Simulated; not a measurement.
Level of theory: DFT PBE, scalar-relativistic, plane waves, PAW. All cells share a 420 eV cutoff and Γ-centred k meshes spaced at most about 0.3 Å⁻¹ (about 0.25 or finer for metals, 2π included). No spin polarisation.

Each guess is relaxed in cell and atoms at zero pressure, on a coarse mesh first where it starts far from rest and then on a converged one. The steps can't lower the symmetry of the start, but it can rise. Energies are static (0 K, no zero-point motion).

Two unrelaxed guesses for Be2Cd2O:

A.

```yaml
crystal:
  lattice:
    - [3.69389, 0.00000, 0.00000]
    - [-1.84695, 3.19901, 0.00000]
    - [0.00000, 0.00000, 6.25346]
  atoms:
    - { symbol: Be, position: [0.33333, 0.66667, 0.63180] }
    - { symbol: Be, position: [0.66667, 0.33333, 0.36820] }
    - { symbol: Cd, position: [0.33333, 0.66667, 0.26060] }
    - { symbol: Cd, position: [0.66667, 0.33333, 0.73940] }
    - { symbol: O, position: [0.00000, 0.00000, 0.00000] }
```

B.

```yaml
crystal:
  lattice:
    - [4.24891, 0.00000, 0.00000]
    - [-2.12446, 3.67967, 0.00000]
    - [0.00000, 0.00000, 5.12672]
  atoms:
    - { symbol: Be, position: [0.33333, 0.66667, 0.00000] }
    - { symbol: Be, position: [0.00000, 0.00000, 0.50000] }
    - { symbol: Cd, position: [0.66667, 0.33333, 0.50000] }
    - { symbol: Cd, position: [0.66667, 0.33333, 0.00000] }
    - { symbol: O, position: [0.33333, 0.66667, 0.50000] }
```

**Question.** Which guess leads to the lower structure, and by how much?

**Answer.** A ends lower, by 0.62 eV/atom. A: P-3m1 at 14.8 Å³/atom → P-3m1 at 14.4 Å³/atom; B: P-6m2 at 16.0 Å³/atom → P-6m2 at 17.8 Å³/atom. The shortest distance is 2.14 Å (Be–Be) in the end of A and 2.40 Å (Be–Cd, Be–O and Cd–O) in the end of B. End of A. Conventional cell: a = 3.414 Å, c = 7.116 Å. Around Be lie 3 Be at 2.14 Å and 4 Cd at 2.57–2.63 Å; Cd has 3 O at 2.42 Å and 4 Be at 2.57–2.63 Å; O has 6 Cd at 2.42 Å. End of B. Conventional cell: a = 4.164 Å, c = 5.941 Å. Be on its first site is surrounded by 3 Cd at 2.40 Å and 2 O at 2.97 Å; around Cd on its first site lie 3 Be at 2.40 Å, 3 O at 2.40 Å and 2 Cd at 2.97 Å; around O lie 3 Cd at 2.40 Å, 3 Be at 2.40 Å and 2 Be at 2.97 Å; 2 more sites not described.

Ends held by symmetry can be saddle points. Neither end is the lowest form computed: that has space group I4/mmm (No. 139) and lies 0.58 eV/atom below the better end. Even the lowest of the cells shown lies +0.08 eV/atom against the elements. Some types were kept out of the candidates beforehand, so the set may lack a known form.
